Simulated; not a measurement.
All numbers below come from an electronic-structure code, DFT PBE, scalar-relativistic, plane waves, PAW. Settings: cutoff 420 eV, Γ-centred meshes spaced at most about 0.3 Å⁻¹, and about 0.25 Å⁻¹ or finer for metals (2π included), Gaussian smearing. No spin polarisation.

Each guess is relaxed in cell and atoms at zero pressure, on a coarse mesh first where it starts far from rest and then on a converged one. The steps can't lower the symmetry of the start, but it can rise. Energies are static (0 K, no zero-point motion).

Two unrelaxed guesses for Zn₂Si₂N:

A.

```xyz
5
Lattice="3.3504 0.0000 0.0000 0.0000 3.3504 0.0000 0.0000 0.0000 7.1268" Properties=species:S:1:pos:R:3 pbc="T T T"
Zn    0.0000    0.0000    1.1964
Zn    0.0000    0.0000    5.9304
Si    0.0000    1.6752    0.0000
Si    1.6752    0.0000    0.0000
N     1.6752    1.6752    3.5634
```

B.

```xyz
5
Lattice="3.1000 -3.2218 0.0000 3.1000 3.2218 0.0000 0.0000 0.0000 3.3721" Properties=species:S:1:pos:R:3 pbc="T T T"
Zn    1.5967    0.0000    0.0000
Zn    4.6033    0.0000    0.0000
Si    3.1000   -1.6372    1.6860
Si    3.1000    1.6372    1.6860
N     3.1000    0.0000    0.0000
```

Question: Which guess leads to the lower structure, and by how much?

Answer: B ends lower, by 0.56 eV/atom. A: P4/mmm at 16.0 Å³/atom → P4/mmm at 14.6 Å³/atom; B: Cmmm at 13.5 Å³/atom → Cmmm at 16.1 Å³/atom. Counting Si or Zn atoms around N (for each partner element, those within 1.25 times its shortest distance or 1.15 times the sum of covalent radii, where it is the nearest in units of that sum or under 1.3; the shortest distance is added where it is long for a bond), the end of A has N 8 from 2.6 Å and the end of B has N 4. The end of A holds Si–Si nets (shortest 2.33 Å); in the end of B the shortest Si–Si distance is 2.58 Å, near bonding range too. End of A. Conventional cell: a = 3.297 Å, c = 6.712 Å. Zn is surrounded by 1 Zn at 2.34 Å, 4 N at 2.61 Å and 4 Si at 2.74 Å; Si has 4 Si at 2.33 Å and 4 Zn at 2.74 Å; N is surrounded by 8 Zn at 2.61 Å. End of B. Conventional cell: a = 5.945 Å, b = 10.520 Å, c = 2.575 Å. Zn is surrounded by 2 Zn at 2.58 Å and 4 Si at 2.71 Å; Si is surrounded by 2 N at 1.87 Å, 3 Si at 2.58–2.72 Å and 4 Zn at 2.71 Å; N has 4 Si at 1.87 Å.

Ends held by symmetry can be saddle points. Neither end is the lowest form computed: that has space group P-6m2 (No. 187) and lies 137 meV/atom below the better end. Even the lowest of the cells shown lies +0.33 eV/atom against the elements. Weakly bound directions are ill-defined at this level, which has no dispersion term (Cmmm), and this can change margins and order among such cells. Some structure types and database cells were kept out of the candidates from the start, so a known form may be missing.
